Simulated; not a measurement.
The calculation used DFT PBE, scalar-relativistic, plane waves, PAW. All cells share a 420 eV cutoff and Γ-centred k meshes spaced at most about 0.3 Å⁻¹ (about 0.25 or finer for metals, 2π included). No spin polarisation.

Temperature and zero-point effects are left out.

Two relaxed structures of B4C3:

1.

Space group P-43m (No. 215). a = 3.853 Å, b = 3.853 Å, c = 3.853 Å, α = 90.00°, β = 90.00°, γ = 90.00°
| atom | site | symmetry | x | y | z |
| --- | --- | --- | --- | --- | --- |
| B | 4e | .3m | 0.2030 | 0.2030 | 0.7970 |
| C | 3d | -42.m | 0.0000 | 0.0000 | 0.5000 |

2.

Space group P6_3/m (No. 176). a = 6.827 Å, b = 6.827 Å, c = 2.733 Å, α = 90.00°, β = 90.00°, γ = 120.00°
| atom | site | symmetry | x | y | z |
| --- | --- | --- | --- | --- | --- |
| B | 2c | -6.. | 0.6667 | 0.3333 | 0.7500 |
| B | 6h | m.. | 0.6751 | 0.9823 | 0.7500 |
| C | 6h | m.. | 0.8488 | 0.2496 | 0.7500 |

Task: Which would you expect to be lower, and how large is the difference?

Result: Cell 2 is lower, by 177 meV/atom. Cell 1 has space group P-43m (No. 215), 8.2 Å³/atom and no gap on its mesh; cell 2 has space group P6_3/m (No. 176), 7.9 Å³/atom and a gap of 0.69 eV. The denser one is the lower, and pressure would at first widen the difference. Even the lower one lies +0.13 eV/atom against the reference forms of the elements (uncorrected), so neither is stable at this level. In cell 1, B is surrounded by 3 C at 1.59 Å; around C lie 4 B at 1.59 Å. In cell 2, B on a site of symmetry -6 is surrounded by 3 C at 1.61 Å; B on a site of symmetry m is surrounded by 3 C at 1.58–1.60 Å; C has 4 B at 1.58–1.61 Å. Both come from invented guesses.

Kohn–Sham gaps at this level usually fall short of measured ones. Cells relaxed within their symmetry can be saddle points.

The 177 meV/atom preference for the hexagonal cell can't come from bond count or bond length, since both networks join three-connected boron to four-connected carbon at nearly equal distances. The angles differ more. In the cubic cell boron relaxes towards a planar, sp²-like environment, which squeezes two of the angles at carbon to nearly a right angle and opens the others. The hexagonal framework accommodates flat boron with carbon closer to tetrahedral, so angular strain is probably the main reason for the ordering.

The valence electrons just fill the B–C bonds, leaving one empty p-like orbital on each boron. A gap is therefore natural in the hexagonal cell; its absence in the cubic one suggests that these orbitals overlap into a band broad enough to reach the valence states. The positive energy against the elements fits boron's preference for multicentre bonding, which neither network offers, and doesn't count against the icosahedral frameworks of known boron carbides.
